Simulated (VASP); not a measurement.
Crystal: MoBr3.

```
CELL_PARAMETERS angstrom
0.00000 4.05478 4.05478
4.05478 0.00000 4.05478
4.05478 4.05478 0.00000
ATOMIC_POSITIONS crystal
Mo 0.50000 0.50000 0.50000
Br 0.25000 0.25000 0.25000
Br 0.75000 0.75000 0.75000
Br 0.00000 0.00000 0.00000
```

The cell was built by a generator and needn't be a form met in nature.

| Quantity | Value |
| --- | --- |
| Program | VASP 6.6.1 |
| Task | relaxation of cell and atoms |
| Functional | PBE |
| Potentials or basis | VASP PAW PBE potentials, release 64 (Mo_sv, Br) |
| Cutoff | 520 eV |
| k mesh | 3 × 3 × 3 |
| Occupations | gaussian, width 0.15 eV |
| Spin | no spin polarisation |

At the start: pressure -8.9 GPa; volume 33.33 Å³/atom.

Question: Where does the relaxation end?

Answer: Over 4 steps the energy falls by 542.8 meV/atom and the volume is 21.04 Å³/atom (-36.9 %); space group Fm-3m (No. 225, to 0.05 Å).

Step by step:
| step | energy change (eV) | largest force (eV/Å) | pressure (GPa) | volume (Å³) |
| --- | --- | --- | --- | --- |
| 1 | 0.0000 | 0.0000 | -8.93 | 133.33 |
| 2 | -1.7622 | 0.0000 | -6.88 | 100.59 |
| 3 | -2.1581 | 0.0000 | -1.52 | 87.15 |
| 4 | -2.1712 | 0.0000 | 0.27 | 84.17 |

Final structure:
```
Mo Br
1.0
     0.00000    3.47830    3.47830
     3.47830    0.00000    3.47830
     3.47830    3.47830    0.00000
Mo Br
1 3
Direct
  0.50000 0.50000 0.50000
  0.25000 0.25000 0.25000
  0.75000 0.75000 0.75000
  0.00000 0.00000 0.00000
```

Caveat: the k mesh is coarse (spacing up to 0.45 Å⁻¹), so the values aren't converged; the volume moved by over 15 % at a fixed basis, so the end points are rough; an odd number of electrons without spin polarisation forces a metal; a magnetic or distorted state may lie lower; the relaxation stopped at a loose force limit of 0.08 eV/Å, so its end isn't a converged minimum.

The PBE cell relaxation behind this (4 atoms in its input) took 39 s (wall time) on one MPI rank of Intel Xeon Platinum 8559C (Emerald Rapids). Command: `mpirun -np 1 vasp_std > vasp.out`. The host was shared with other jobs, which can slow a run.
